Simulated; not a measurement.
**CuI: a single-point run**

The task is a single-point run on CuI. The structure is shown as the input types it. The cell is built on a prototype (h-MgO type) and needn't be the phase found in nature.

Method: density functional or hybrid calculation with the settings of its input, plane waves (as first typed).

3 further runs of the same task are left out: 1 for a known fault of the program, 2 that didn't finish.

## 1. Starting point

It takes space group P6_3/mmc (No. 194, hexagonal). The conventional cell has a = 4.376 Å, b = 4.376 Å, c = 7.254 Å, α = 90.00°, β = 90.00°, γ = 120.00°. Cu (site symmetry -6m2) has 3 I at 2.53 Å as nearest neighbours. I (site symmetry -6m2) has 3 Cu at 2.53 Å as nearest neighbours.

As a file:

```cif
data_structure
_symmetry_space_group_name_H-M 'P 1'
_symmetry_Int_Tables_number 1
_cell_length_a 4.3755
_cell_length_b 4.3755
_cell_length_c 7.2538
_cell_angle_alpha 90.000
_cell_angle_beta 90.000
_cell_angle_gamma 120.000
_cell_volume 120.27
loop_
_atom_site_label
_atom_site_type_symbol
_atom_site_fract_x
_atom_site_fract_y
_atom_site_fract_z
_atom_site_occupancy
Cu1 Cu 0.33333 0.66667 0.25000 1
Cu2 Cu 0.66667 0.33333 0.75000 1
I1 I 0.66667 0.33333 0.25000 1
I2 I 0.33333 0.66667 0.75000 1
```

## 2. The run

Input file input.yaml:

```yaml
crystal:
  lattice:
    - [4.3755371843, 0.0, 0.0]
    - [-2.1877685921, 3.7893263568, 0.0]
    - [0.0, 0.0, 7.2538023802]
  atoms:
    - { symbol: Cu, position: [0.3333333333, 0.6666666667, 0.25] }
    - { symbol: Cu, position: [0.6666666667, 0.3333333333, 0.75] }
    - { symbol: I, position: [0.6666666667, 0.3333333333, 0.25] }
    - { symbol: I, position: [0.3333333333, 0.6666666667, 0.75] }
kpoints:
  mp_grid: { grid: [6, 6, 4] }
hamiltonian:
  xc: pbesol
scf:
  occupations: { method: fixed }
  n_extra_bands: 5
  mixing: { beta: 0.005 }
  max_iter: 74
output:
  forces: true
  stress: true
  eigenvalues: true
```

Started as:

```bash
> dft run input.yaml --threads 4 --pin off --max-ram 3686MiB --backend cpu --events-out ev --progress --plain --runs-dir out
```

What happens when this is run?

The run converged and reported no error. Convergence says nothing about whether the input makes sense.

In the input, scf.mixing.beta is 0.005. The risk: mixing too weak. Here it converged all the same; such a setting changes the road, not the converged state.

To check: delete scf.mixing.beta (the default then holds).

Of two timed runs behind this (inputs of 4 atoms), the shorter took 8.9 s of wall time and the longer 10 s, on 4 threads (processor not recorded). Among them: PBEsol single point, 8.9 s. The program was a development build.
